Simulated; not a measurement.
Structure search: one Si₂Ge candidate

Computed with DFT PBE, scalar-relativistic, plane waves, PAW. Cutoff 420 eV, Gaussian smearing, Γ-centred meshes. Cell and atoms relax first on a coarse mesh, the cell is then made exact in the group found at 0.06 to 0.08 Å, and last on a converged mesh; the steps can't lower the symmetry of their start. No spin polarisation.

The guess for Si₂Ge was proposed by analogy with related compounds (Imma, No. 74). Its size is a guess.

Space group Imma (No. 74). a = 3.890 Å, b = 11.670 Å, c = 5.500 Å, α = 90.00°, β = 90.00°, γ = 90.00°
| atom | site | symmetry | x | y | z |
| --- | --- | --- | --- | --- | --- |
| Si | 8h | m.. | 0.0000 | 0.0833 | 0.1250 |
| Ge | 4e | mm2 | 0.0000 | 0.2500 | 0.8750 |

Formation energies are uncorrected and refer to the elements' standard structures at the same level.

Q: Describe the relaxed structure.

A: The symmetry stays Imma (No. 74). The volume per atom grows by 3.1 %, from 20.8 to 21.4 Å³. The shortest distance goes from 2.38 Å (Si–Ge, Ge–Ge and Si–Si) to 2.37 Å (Si–Si). Conventional cell: a = 3.927 Å, b = 11.787 Å, c = 5.559 Å. Around Si lie 3 Si at 2.37–2.38 Å and 1 Ge at 2.42 Å; Ge has 2 Si at 2.42 Å and 2 Ge at 2.46 Å.

```yaml
crystal:
  lattice:
    - [-1.96355, 5.89356, 2.77949]
    - [1.96355, -5.89356, 2.77949]
    - [1.96355, 5.89356, -2.77949]
  atoms:
    - { symbol: Si, position: [0.20887, 0.12889, 0.07998] }
    - { symbol: Si, position: [0.79113, 0.87111, 0.92002] }
    - { symbol: Si, position: [0.54890, 0.12889, 0.42002] }
    - { symbol: Si, position: [0.45110, 0.87111, 0.57998] }
    - { symbol: Ge, position: [0.13330, 0.88330, 0.25000] }
    - { symbol: Ge, position: [0.86670, 0.11670, 0.75000] }
```

Q: Give its energy and gap.

A: The formation energy is +0.012 eV/atom and the gap on the 12×12×12 mesh of the 6-atom cell is 0.49 eV.

The formation energy is too near zero to say whether this cell lies below the elements.

The last run used Gaussian smearing of 0.02 eV. Kohn–Sham gaps at this level usually fall short of measured ones. A structure relaxed within its symmetry needn't be a true minimum.

Run times: of two of the runs behind this (PBE cell relaxation; inputs of 6 atoms), the shorter took 11 s of wall time and the longer 1.9 min, on one thread of Intel Xeon 6975P-C (Granite Rapids). Launch command: `dft run input.yaml --threads 1 --pin off --max-ram 2560MiB --backend cpu --events-out ev --progress --plain --runs-dir out`. The hosts were shared, and the program was a development build.
